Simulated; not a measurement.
Computed with DFT PBE, scalar-relativistic, plane waves, PAW. All cells share a 420 eV cutoff and Γ-centred k meshes spaced about 0.3 Å⁻¹ or finer (0.25 for metals, 2π included). No spin polarisation.

All energies are static (0 K, no zero-point motion).

Two forms of ZrNb2N3 were relaxed alike.

A.

```
CELL_PARAMETERS angstrom
-1.58276 1.58276 6.75713
1.58276 -1.58276 6.75713
1.58276 1.58276 -6.75713
ATOMIC_POSITIONS crystal
Zr 0.00000 0.00000 0.00000
Nb 0.32557 0.32557 0.00000
Nb 0.67443 0.67443 0.00000
N 0.83544 0.83544 0.00000
N 0.16456 0.16456 0.00000
N 0.50000 0.50000 0.00000
```

B.

```
CELL_PARAMETERS angstrom
5.13313 -1.55334 0.00000
5.13313 1.55334 0.00000
-1.75165 0.00000 5.36824
ATOMIC_POSITIONS crystal
Zr 0.14485 0.14485 0.82365
Nb 0.58556 0.58556 0.32477
Nb 0.35065 0.35065 0.53275
N 0.97196 0.97196 0.43708
N 0.74694 0.74694 0.67656
N 0.20005 0.20005 0.20519
```

Task: Which would you expect to be lower, and how large is the difference?

Result: A is lower, by 256 meV/atom. A has Zr and Nb ordered on rock salt sites, space group I4/mmm (No. 139), 11.3 Å³/atom and no gap on its mesh; B has space group Cm (No. 8), 14.3 Å³/atom and no gap. Counting N atoms around Nb and Zr (those within 1.25 times the shortest such distance or 1.15 times the sum of covalent radii, 1.27 where that leaves under three), A has Zr 6, Nb 6 and B has Zr 4, Nb 5. The denser one is the lower, and pressure would at first widen the difference. Both come from trial cells of a structure search, whose lowest cell (P2_1/m, 11.2 Å³/atom) lies 18 meV/atom below the lower of the two.

Cells relaxed within their symmetry can be saddle points. Some types were kept out of the candidates beforehand, so the set may lack a known form.

Run times: 3 of the runs behind this (PBE cell relaxation; inputs of 6 to 12 atoms) needed 1.7 to 3.3 min of wall time each, on one thread of Intel Xeon 6975P-C (Granite Rapids). Launch command: `dft run input.yaml --threads 1 --pin off --max-ram 2560MiB --backend cpu --events-out ev --progress --plain --runs-dir out`. The hosts were shared, and the program was a development build.
